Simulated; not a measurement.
## Cu and Ru on the sites of fcc: ordering energies of Cu4Ru

The calculation used DFT PBE, scalar-relativistic, plane waves, PAW. Settings: cutoff 420 eV, Γ-centred meshes spaced at most about 0.3 Å⁻¹, and about 0.25 Å⁻¹ or finer for metals (2π included), Gaussian smearing. No spin polarisation.

These are static total energies at zero pressure. Each row is a relaxed arrangement of Cu and Ru on shared sites of the fcc type. The column n gives the unlike atoms among the 12 nearest shared sites, averaged over those sites; energies count from the lowest row.

```json
{"row": "1", "space group": "P-3m1 (No. 164)", "source": "invented", "atoms": "15", "n (of 12)": "0.80", "V (Å³/atom)": "12.53", "gap on mesh (eV)": "0", "ΔE (meV/atom)": "0"}
{"row": "2", "space group": "R-3m (No. 166)", "source": "invented", "atoms": "5", "n (of 12)": "2.40", "V (Å³/atom)": "12.49", "gap on mesh (eV)": "0", "ΔE (meV/atom)": "?"}
{"row": "3", "space group": "I4/mmm (No. 139)", "source": "invented", "atoms": "5", "n (of 12)": "3.20", "V (Å³/atom)": "12.40", "gap on mesh (eV)": "0", "ΔE (meV/atom)": "80"}
```

The cell of row 2:

```yaml
crystal:
  lattice:
    - [1.30677, 0.75446, 10.56097]
    - [-1.30677, 0.75446, 10.56097]
    - [0.00000, -1.50893, 10.56097]
  atoms:
    - { symbol: Cu, position: [0.19932, 0.19932, 0.19932] }
    - { symbol: Cu, position: [0.59779, 0.59779, 0.59779] }
    - { symbol: Cu, position: [0.80068, 0.80068, 0.80068] }
    - { symbol: Cu, position: [0.40221, 0.40221, 0.40221] }
    - { symbol: Ru, position: [0.00000, 0.00000, 0.00000] }
```

Question: Take rows 1 and 3 to fix a model with nearest pairs alone, and estimate the missing value.

Answer: The slope is (80 − 0)/(3.20 − 0.80) = 33.3 meV/atom for each unlike neighbour. At n = 2.40 that gives 0 + (33.3) × (2.40 − 0.80) = 53 meV/atom. The computed value is 67 meV/atom, so the model is off by -14. Nearest pairs aren't enough here: farther pairs and the strain of relaxing around atoms of unlike size count too.

For metals, differences of a few meV/atom aren't resolved. The one arrangement computed on the hcp type lies 15 meV/atom higher than the lowest row. Only small cells were tried. Some structure types and database cells were kept out of the candidates from the start, so a known form may be missing.

Energy rises with the number of unlike neighbours in all three arrangements, so at this composition Cu and Ru prefer to keep to their own kind. This fits the well-known near-immiscibility of the two metals. The main reason is probably d bonding: Ru has a partly filled d band and gains much cohesion from Ru neighbours, whereas the filled d shell of Cu offers little in return. The volume shrinks slightly as the energy climbs, so the penalty does not show up as an expansion of the lattice.

The rise isn't uniform, since row 2 lies above the line through the other two. Its Ru atoms form single close-packed sheets between Cu layers and must share their in-plane spacing. Ru is the larger atom, so this suggests a coherency strain that a pair count misses, though farther pairs could act the same way. Without the elemental metals as reference, the energies rank arrangements but give neither the sign nor the size of the mixing energy.
